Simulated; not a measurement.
The calculation used DFT PBE, scalar-relativistic, plane waves, PAW. All cells share a 420 eV cutoff and Γ-centred k meshes spaced at most about 0.3 Å⁻¹ (about 0.25 or finer for metals, 2π included). No spin polarisation.

These are static total energies at zero pressure.

Two forms of BiSbS₄ were relaxed alike.

A.

```
Sb Bi S
1.0
     3.81758    0.00000    0.00000
    -1.90879    3.30612    0.00000
     0.00000    0.00000   12.98055
Sb Bi S
1 1 4
Cartesian
  0.0000 0.0000 6.4903
  0.0000 0.0000 0.0000
  1.9088 1.1020 8.0047
  1.9088 1.1020 1.6433
  0.0000 2.2041 11.3372
  0.0000 2.2041 4.9758
```

B.

```
Sb Bi S
1.0
    -3.26403    3.26403    4.90439
     3.26403   -3.26403    4.90439
     3.26403    3.26403   -4.90439
Sb Bi S
1 1 4
Direct
  0.00000 0.00000 0.00000
  0.25000 0.75000 0.50000
  0.07299 0.10427 0.43399
  0.67028 0.63900 0.56601
  0.36100 0.92701 0.03128
  0.89573 0.32972 0.96872
```

Question: Which is lower in energy, and by how much?

Answer: A is lower, by 14 meV/atom. A has Sb and Bi ordered on cadmium iodide sites, space group P-3m1 (No. 164), 27.3 Å³/atom and no gap on its mesh; B has space group I-4 (No. 82), 34.8 Å³/atom and a gap of 1.46 eV. Counting S atoms around Bi and Sb (those within 1.25 times the shortest such distance or 1.15 times the sum of covalent radii, 1.27 where that leaves under three), A has Bi 6, Sb 6 and B has Bi 4, Sb 4. In A, around Sb lie 6 S at 2.67 Å; Bi has 6 S at 2.75 Å; around S on its first site lie 3 Sb at 2.67 Å; 1 more site not described. In B, Sb is surrounded by 4 S at 2.37 Å; Bi is surrounded by 4 S at 2.74 Å; S is surrounded by 1 Sb at 2.37 Å and 1 Bi at 2.74 Å. Both come from invented guesses. The lowest form computed isn't among them: it has Sb and Bi ordered on cadmium iodide sites, space group P2/m (No. 10), 29.1 Å³/atom and lies 66 meV/atom below the best shown.

The k mesh leaves some 4 meV/atom of noise in the energy of each metallic cell. Weakly bound directions are ill-defined at this level, which has no dispersion term (P-3m1), and this can change margins and order among such cells. These runs have no spin–orbit coupling, which can matter for Bi and Sb. Kohn–Sham gaps at this level usually fall short of measured ones. The missing spin–orbit coupling can work the other way here. The zero gap of P-3m1 may come from the functional, which often closes small gaps. Cells relaxed within their symmetry can be saddle points. Some candidate types were left out of the draw beforehand, so a known form may be missing.
